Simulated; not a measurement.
## Strain and the gap of SnS2 (3R-MoS2 type)

SnS2 built on the 3R-MoS2 prototype, relaxed with r2SCAN+rVV10. Space group R3m (No. 160), trigonal; conventional cell a = 3.579 Å, c = 18.243 Å, 22.49 Å³ an atom. Around Sn lie 6 S at 2.61 Å; around S lie 3 Sn at 2.61 Å.

The axes x, y and z are those of this cell:
```yaml
crystal:
  lattice:
    - [1.78954, 1.03319, 6.08114]
    - [-1.78954, 1.03319, 6.08114]
    - [0.00000, -2.06638, 6.08114]
  atoms:
    - { symbol: Sn, position: [0.00000, 0.00000, 0.00000] }
    - { symbol: S, position: [0.42113, 0.42113, 0.42113] }
    - { symbol: S, position: [0.24553, 0.24553, 0.24553] }
```

Unstrained: The r2SCAN gap is indirect, 0.774 eV (Γ–S₀ (0.53 of the way from Γ) to k = (0.206, 0.206, -0.326)), below the direct gap of 1.241 eV at Γ. With HSE06 the valence top lies at Γ–S₀ (0.53 of the way from Γ) and the conduction bottom at k = (0.206, 0.206, -0.326), 1.277 eV higher; the smallest vertical gap, at Γ, is 1.628 eV. Meshes: r2SCAN 8×8×8, HSE06 6×6×6. Strains are changes of length per length. After each strain the atoms were relaxed again with r2SCAN+rVV10 in this cell and within any symmetry left, so distortions that break it or need a larger cell weren't tested; points keep the names that they have in the unstrained zone. No spin polarisation. The prototype was imposed, so other structures may be more stable.

Changes of the least gap in eV (an overlap counts as a negative gap):

| strain | volume change (%) | space group | r2SCAN | HSE06 |
| --- | --- | --- | --- | --- |
| epitaxial -5.86 % in the xy plane, free normal strain +3.26 % | -8.5 | R3m | -0.215 | -0.255 |

Epitaxial -5.86 % in the xy plane, free normal strain +3.26 %. HSE06: the gap goes from 1.277 to 1.021 eV (-0.255 eV); the edges go from Γ–S₀ (0.53) → (0.206, 0.206, -0.326) to T → (0.198, 0.198, -0.328).

Spin-orbit coupling is left out.

Where an edge lies off the special points, it is a point of the mesh or the k point where a search put PBE's edge or least direct gap, reused for the other functionals, whose own edges may lie a little apart.

Coordinates of k points refer to the reciprocal vectors of the primitive cell of the runs.

Timing: 8 timed runs behind this (inputs of 3 atoms) took 5.1 s to 3.1 min of wall time each (median 46 s), on 2 to 4 threads of Arm Neoverse V1 or Arm Neoverse V2. Of these: PBE band structure, 5.1 s on 2 threads; r2SCAN single point (2 runs), 5.7 to 9.7 s each on 2 to 4 threads; r2SCAN+rVV10 relaxation, 78 s on 2 threads; HSE06 single point (2 runs), 85 s to 3.1 min each on 2 to 4 threads. Launch command of the longest: `dft run input.yaml --threads 2 --pin off --max-ram 2211MiB --backend cpu --events-out ev --progress --plain --runs-dir out`. The times give a sense of scale, and aren't a controlled comparison. The hosts were shared, and the program was a development build.
